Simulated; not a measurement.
Theory: DFT PBE, scalar-relativistic, plane waves, PAW. All cells share a 420 eV cutoff and Γ-centred k meshes spaced at most about 0.3 Å⁻¹ (about 0.25 or finer for metals, 2π included). No spin polarisation in the final relaxations.

Temperature and zero-point effects are left out.

Two forms of AlIn₂Sb₃ were relaxed alike.

A.

```cif
data_structure
_symmetry_space_group_name_H-M 'P4/mmm'
_symmetry_Int_Tables_number 123
_cell_length_a 5.8100
_cell_length_b 5.8100
_cell_length_c 5.7135
_cell_angle_alpha 90.000
_cell_angle_beta 90.000
_cell_angle_gamma 90.000
_cell_volume 192.87
loop_
_atom_site_label
_atom_site_type_symbol
_atom_site_symmetry_multiplicity
_atom_site_Wyckoff_symbol
_atom_site_fract_x
_atom_site_fract_y
_atom_site_fract_z
_atom_site_occupancy
Al1 Al 1 b 0.00000 0.00000 0.50000 1
In1 In 2 e 0.00000 0.50000 0.50000 1
Sb1 Sb 1 a 0.00000 0.00000 0.00000 1
Sb2 Sb 1 d 0.50000 0.50000 0.50000 1
Sb3 Sb 1 c 0.50000 0.50000 0.00000 1
```

B.

```cif
data_structure
_symmetry_space_group_name_H-M 'P6/mmm'
_symmetry_Int_Tables_number 191
_cell_length_a 6.3292
_cell_length_b 6.3292
_cell_length_c 5.3560
_cell_angle_alpha 90.000
_cell_angle_beta 90.000
_cell_angle_gamma 120.000
_cell_volume 185.81
loop_
_atom_site_label
_atom_site_type_symbol
_atom_site_symmetry_multiplicity
_atom_site_Wyckoff_symbol
_atom_site_fract_x
_atom_site_fract_y
_atom_site_fract_z
_atom_site_occupancy
Al1 Al 1 b 0.00000 0.00000 0.50000 1
In1 In 2 d 0.33333 0.66667 0.50000 1
Sb1 Sb 3 f 0.50000 0.50000 0.00000 1
```

Question: Which is lower in energy, and by how much?

Answer: B is lower, by 73 meV/atom. A has space group P4/mmm (No. 123), 32.1 Å³/atom and no gap on its mesh; B has space group P6/mmm (No. 191), 31.0 Å³/atom and no gap. Counting Sb atoms around Al and In (those within 1.25 times the shortest such distance or 1.15 times the sum of covalent radii, 1.27 where that leaves under three; the shortest distance is added where it exceeds 1.18 times the sum of covalent radii), A has Al 2, In 2 and B has Al 12 from 4.1 Å, In 6. A holds Sb–Sb chains (shortest 2.86 Å); in B the shortest Sb–Sb distance is 3.16 Å, near bonding range too. The denser one is the lower, and pressure would at first widen the difference. Even the lower one lies +0.34 eV/atom against the reference forms of the elements (uncorrected), so neither is stable at this level. Both come from invented guesses. A third cell relaxed alike, in P-6m2, lies 225 meV/atom below the lower of the two.

These runs have no spin–orbit coupling, which can matter for Sb. Cells relaxed within their symmetry can be saddle points.

Run times: 3 of the runs behind this (PBE cell relaxation; inputs of 6 atoms) took 3.4 to 10 min of wall time each, on one thread of Intel Xeon at 2.5 GHz (Skylake/Cascade Lake). Launch command: `dft run input.yaml --threads 1 --pin off --max-ram 2560MiB --backend cpu --events-out ev --progress --plain --runs-dir out`. The hosts were shared, so the times are rough. The program was a development build.
